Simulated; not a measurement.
A field-response calculation (clamped ions) of an ordered 8-atom cell of AlB3P4 on the zincblende lattice (I-42m) with the program, at the level r2SCAN. The cell was relaxed beforehand with r2SCAN.

input.yaml:
```yaml
crystal:
  lattice:
    - [-2.3984302585, 2.3984302585, 4.7703543457]
    - [2.3984302585, -2.3984302585, 4.7703543457]
    - [2.3984302585, 2.3984302585, -4.7703543457]
  atoms:
    - { symbol: B, position: [0.75, 0.25, 0.5] }
    - { symbol: P, position: [0.1423250646, 0.5893228033, 0.0] }
    - { symbol: B, position: [0.5, 0.5, 0.0] }
    - { symbol: P, position: [0.8576749354, 0.8576749354, 0.4469977387] }
    - { symbol: B, position: [0.25, 0.75, 0.5] }
    - { symbol: P, position: [0.5893228033, 0.1423250646, 0.0] }
    - { symbol: Al, position: [0.0, 0.0, 0.0] }
    - { symbol: P, position: [0.4106771967, 0.4106771967, 0.5530022613] }
kpoints:
  mp_grid: { grid: [6, 6, 6] }
hamiltonian:
  xc: r2scan
scf:
  occupations: { method: fixed }
dielectric: {}
```

Run as `dft run input.yaml --threads 4 --pin off --max-ram 6451MiB --backend cpu --events-out ev --progress --plain --runs-dir out`.

Task: What wall time did it need on 4 threads of Arm Neoverse V2, with other jobs on the host, load about 0.6 per core, and what peak of host memory did it reach?

Result: About 2.6 min, with a peak of 2.8 GiB.

Abridged output:
```
Pseudopotential: B, paw, valence charge 3, recommended cutoff 500 eV (meta_gga)
Pseudopotential: P, paw, valence charge 5, recommended cutoff 500 eV (meta_gga)
Pseudopotential: Al, paw, valence charge 3, recommended cutoff 500 eV (meta_gga)
Functional definition: r2SCAN
Crystal: 8 atoms, lattice volume = 109.765 Å³
Basis set: ecut = 500 eV, 2817 PW (Γ)
Bands: 24, of which v1, the nominal top of the filled ones, is band 16 counted from 1 (15 counted from 0)
Symmetry: 8 space group operations
k-points: 112 of 216 (irreducible under 1 space group operation, time reversal used)
SCF converged after 9 iterations
Free energy (F): -4049.456965 eV
Fermi energy:    8.108146 eV
--- Per-component energies (eV) ---
  E_band       = 53.417412
  E_kinetic    = 452.727121
  E_local      = -306.210236
  E_nonlocal   = 176.786438
  E_hartree    = 86.602181
  E_xc         = -367.177041
  E_vxc        = -418.430797
  E_paw        = -3016.743308
  E_vpaw       = -43.421486
  E_vtau       = 18.761978
  E_ewald      = -1074.963314
  E_core_change = -0.478803
--- Band table (eV; the first three rows and the last of 112) ---
  k-point 0: bands = […, 2.8223, 4.2677, 4.2677, 7.8343, 8.1081, 8.1081, 9.2840, 9.4562, 11.5088, 11.5088, …]
  k-point 1: bands = […, 3.9567, 4.2720, 4.7370, 6.5199, 6.8638, 7.9552, 9.6607, 11.3134, 11.7813, 11.9453, …]
  k-point 2: bands = […, 4.7507, 4.8631, 5.7142, 5.8225, 5.8461, 7.4603, 10.5218, 11.8200, 12.1064, 12.3736, …]
  k-point 111: bands = […, 4.3581, 4.7295, 4.7295, 5.0387, 6.3070, 6.3070, 9.6807, 9.7193, 9.8086, 9.8086, …]
--- Dielectric response (ions clamped): 3 representative field directions + reference, inside a basis on a mesh of 216 k-points ---
  ε∞ (high-frequency dielectric tensor):
        9.172953     0.000000     0.000000
        0.000000     9.172953     0.000000
        0.000000     0.000000     9.172487
  Born effective charges Z* (e; rows j = field, columns β = displacement):
    site 0:
         0.50222    0.18973    0.00000
        -0.18973    0.50222    0.00000
         0.00000    0.00000    0.19547
    site 1:
        -0.61921   -0.01989   -0.18718
        -0.01989   -0.61921    0.18718
        -0.19942    0.19942   -0.60733
    site 2:
        -0.32075    0.00000    0.00000
         0.00000   -0.32075    0.00000
         0.00000    0.00000    0.19339
    site 3:
        -0.61921    0.01989    0.18718
         0.01989   -0.61921    0.18718
         0.19942    0.19942   -0.60733
    site 4:
         0.50222   -0.18973    0.00000
         0.18973    0.50222    0.00000
         0.00000    0.00000    0.19547
    site 5:
        -0.61921   -0.01989    0.18718
        -0.01989   -0.61921   -0.18718
         0.19942   -0.19942   -0.60733
    site 6:
         1.79316    0.00000    0.00000
         0.00000    1.79316    0.00000
         0.00000    0.00000    1.84497
    site 7:
        -0.61921    0.01989   -0.18718
         0.01989   -0.61921   -0.18718
        -0.19942   -0.19942   -0.60733
  ε∞ is read to err by 3.6e-2, Z* by 1.5e-2 e
```

The rows of the band table are 0: (0, 0, 0) = Γ, 1: (0, 0, 1/6), 2: (0, 0, 1/3), 111: (-1/2, -1/2, -1/2) = M.

The clamped-ion dielectric constant comes out as 9.17 in all directions. Born charges, averaged over directions: B -0.15 to +0.40, P -0.62, Al +1.81 e.

Values at 0 K without nuclear motion; spin polarisation is off, and the phase may be a hypothetical one.
